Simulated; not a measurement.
Relaxed sheet of Ta2NF2 (a trial structure of the M2XT2 fcc type), cell area A = 9.319 Å²:

```xyz
5
Lattice="3.2804 0.0000 0.0000 -1.6402 2.8409 0.0000 0.0000 0.0000 34.0000" Properties=species:S:1:pos:R:3 pbc="T T F"
Ta    0.0000    1.8939   17.9948
Ta    1.6402    0.9470   16.0052
N     0.0000    0.0000   17.0000
F     1.6402    0.9470   19.3320
F     0.0000    1.8939   14.6680
```

Computed with DFT PBE+D3(BJ), scalar-relativistic, plane waves, PAW. Settings: cutoff 420 eV, Γ-centred mesh 12×12×1 on the computed 5-atom cell, Gaussian smearing of 0.10 eV; no spin polarisation. No periodic images along c.

Under biaxial strain, atoms relaxed, stress positive in compression; ΔE is the free energy at this smearing, of which the stress is the derivative:

```csv
strain (%),σxx (N/m),σyy (N/m),ΔE (meV/cell),thickness (Å)
-2,4.736,4.736,52.77,4.762
+2,-4.123,-4.123,49.83,4.573
```

Problem. Which in-plane elastic constants follow from the stresses?

Solution. With εxx = εyy = ε the tension along x is (C11 + C12)ε. The central difference gives C11 + C12 = (4.736 − (-4.123))/0.04 = 221.5 N/m and C22 + C12 = 221.5 N/m. The layer modulus for a change of area, (C11 + C22 + 2C12)/4, is 110.7 N/m.

Problem. Do the energies agree?

Solution. The second difference [ΔE(−ε) + ΔE(+ε)]/(A·ε²) = (52.77 + 49.83) meV/(9.319 Å² × 0.0004) × 16.02 N/m per eV/Å² = 440.9 N/m should equal C11 + C22 + 2C12 = 442.9 N/m; they differ by 0.5 %, so the two routes agree. The stress in compression and in tension differ in size because of the third-order constants.

Problem. The unstrained thickness between the outer atoms is 4.664 Å. How does it respond?

Solution. d ln t/dε = (4.573 − 4.762)/(4.664 × 0.04) = -1.01: the sheet thins as it is stretched, as its bonds turn towards the plane.

Spin polarisation was left out, and a magnetic state may lie lower.

Wall times with 5 atoms in the input, where recorded: PBE+D3(BJ) relaxation (5 runs), 45 to 76 s each on one thread (processor not recorded); PBE+D3(BJ) cell relaxation, 1.8 min on 2 threads of Arm Neoverse N1. Launch command of the longest: `dft run input.yaml --threads 2 --pin off --max-ram 6144MiB --backend cpu --events-out ev --progress --plain --runs-dir out`. Each time covers all that its run computed. Some hosts were shared, and the program was a development build.
